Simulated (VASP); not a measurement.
# WS₂: self-consistent run

WS₂, P3m1 (no. 156), 6 atoms in the cell. R2SCAN; PAW potentials W_sv, S (PBE set).

The cell is changed on purpose: last atom moved by 0.05 Å along z, cell strained by +1.5% along z.

What the run is for: forces.

## Input

INCAR:
```
  ALGO = Normal
  EDIFF = 1E-7
  EFERMI = MIDGAP
  ENCUT = 690
  GGA_COMPAT = F
  ISIF = 2
  ISMEAR = 0
  KPAR = 4
  LASPH = T
  LCHARG = F
  LMIXTAU = T
  LREAL = F
  LWAVE = F
  METAGGA = R2SCAN
  NBANDS = 54
  NELM = 120
  PREC = Accurate
  SIGMA = 0.03
```

KPOINTS:
```
Automatic mesh
0
Gamma
  13 13 3
  0 0 0
```

POSCAR:
```
WS2
1.0
    3.1800000000      0.0000000000      0.0000000000
   -1.5900000000      2.7539607840      0.0000000000
    0.0000000000      0.0000000000     12.6875000000
W S
2 4
Direct
    0.6666666700      0.3333333300      0.7500000000
    0.3333333300      0.6666666700      0.2500000000
    0.6666666700      0.3333333300      0.3750000000
    0.3333333300      0.6666666700      0.8750000000
    0.6666666700      0.3333333300      0.1250000000
    0.3333333300      0.6666666700      0.6290000000
```

Commands:
```
cat potpaw_PBE.64/W_sv/POTCAR potpaw_PBE.64/S/POTCAR > POTCAR
mpirun -np 4 vasp_std > vasp.out
```

## Result

- Pressure (GPa): -0.75
- Gap on the mesh (eV): 1.255
- Fermi level (eV): 7.359

Levels at the zone centre (eV from the valence top there):

| 1 | 2 | 3 |
|---|---|---|
| -1.054 | 0.000 | 2.431 |

The largest force is 0.841 eV/A.

VASP 6.6.1 took 755 s on 4 cores (Intel Xeon Platinum 8259CL @ 2.50GHz (Skylake/Cascade Lake)), a shared host.
